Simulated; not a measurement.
# CsCd3: from a trial structure to a relaxed crystal

These are results of DFT PBE, scalar-relativistic, plane waves, PAW, not measurements. Cutoff 420 eV, Γ-centred k mesh, Gaussian smearing, no spin polarisation in the final step.

CsCd3 was placed on the BiF3 (D0_3) structure type (Fm-3m, No. 225), with Cs in place of Bi, Cd in place of F, at a guessed volume.

```
CELL_PARAMETERS angstrom
0.00000 4.05854 4.05854
4.05854 0.00000 4.05854
4.05854 4.05854 0.00000
ATOMIC_POSITIONS crystal
Cs 0.00000 0.00000 0.00000
Cd 0.50000 0.50000 0.50000
Cd 0.25000 0.25000 0.25000
Cd 0.75000 0.75000 0.75000
```

Cell and atoms relax at zero pressure; the relaxation can't lower the symmetry of the start.

Formation energies are uncorrected and refer to the elements' standard structures at the same level.

Problem. What does it relax into?

Solution. It keeps Fm-3m (No. 225). The result has the BiF3 (D0_3) structure. Conventional cell: a = 8.427 Å. Cs has 8 Cd at 3.65 Å and 6 Cd at 4.21 Å; Cd on Wyckoff site b (1 atom of the primitive cell) has 8 Cd at 3.65 Å and 6 Cs at 4.21 Å; Cd on Wyckoff site c (2 atoms of the primitive cell) has 4 Cd at 3.65 Å, 4 Cs at 3.65 Å and 6 Cd at 4.21 Å.

Space group Fm-3m (No. 225). a = 8.427 Å, b = 8.427 Å, c = 8.427 Å, α = 90.00°, β = 90.00°, γ = 90.00°
| atom | site | symmetry | x | y | z |
| --- | --- | --- | --- | --- | --- |
| Cs | 4a | m-3m | 0.0000 | 0.0000 | 0.0000 |
| Cd | 4b | m-3m | 0.5000 | 0.0000 | 0.0000 |
| Cd | 8c | -43m | 0.2500 | 0.7500 | 0.7500 |

Problem. What are its volume, energy, density and gap?

Solution. The volume per atom is 37.41 Å³ and the density is 5.22 g/cm³. The energy over the elements is 0.12 eV/atom and the gap on the 10×10×10 mesh is 0 eV (a metal).

The final run used a 10×10×10 mesh on its 4-atom cell and 0.10 eV smearing. The k mesh leaves about 4 meV/atom of noise in metals. Symmetry constrained the relaxation, so the result can be a saddle point.

Cost: 3 runs of about 1.6 core-minutes in all, on Arm Neoverse V2 (shared hosts).